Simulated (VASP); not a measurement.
Crystal: GaF.

```
Ga F
1.0
     0.00000    2.57696    2.57696
     2.57696    0.00000    2.57696
     2.57696    2.57696    0.00000
Ga F
1 1
Direct
  0.25000 0.25000 0.25000
  0.00000 0.00000 0.00000
```

The cell was built by a generator and needn't be a form met in nature.

| Quantity | Value |
| --- | --- |
| Program | VASP 6.6.1 |
| Task | relaxation of cell and atoms |
| Functional | PBEsol |
| Potentials or basis | VASP PAW PBE potentials, release 64 (Ga_d, F) |
| Cutoff | 600 eV |
| k mesh | 9 × 9 × 9 |
| Occupations | fermi-dirac, width 0.05 eV |
| Spin | no spin polarisation |

At the start: pressure 10.7 GPa; volume 17.11 Å³/atom.

Problem. Where does the relaxation end?

Solution. Over 7 steps the energy falls by 117.6 meV/atom and the volume is 21.22 Å³/atom (+24.0 %); space group F-43m (No. 216, to 0.05 Å).

The path:
```tsv
step	energy change (eV)	largest force (eV/Å)	pressure (GPa)	volume (Å³)
1	0.0000	0.0000	10.73	34.23
2	-0.2208	0.0000	2.06	40.22
3	-0.2343	0.0000	-0.40	43.21
4	-0.2352	0.0000	-0.14	42.69
5	-0.2352	0.0000	0.17	42.44
6	-0.2352	0.0000	0.10	42.44
7	-0.2352	0.0000	0.07	42.45
```

Final structure:
```
Ga F
1.0
     0.00000    2.76868    2.76868
     2.76868    0.00000    2.76868
     2.76868    2.76868    0.00000
Ga F
1 1
Cartesian
  1.3843 1.3843 1.3843
  0.0000 0.0000 0.0000
```

Caveat: the volume moved by over 15 % at a fixed basis, so the end points are rough; the PAW data sets were made with another functional, which shifts forces and pressure a little.

The PBEsol cell relaxation behind this (2 atoms in its input) took 40 s on one MPI rank of Intel Xeon 6975P-C (Granite Rapids). Command: `mpirun -np 1 vasp_std > vasp.out`. The host was shared with other jobs, which can slow a run.
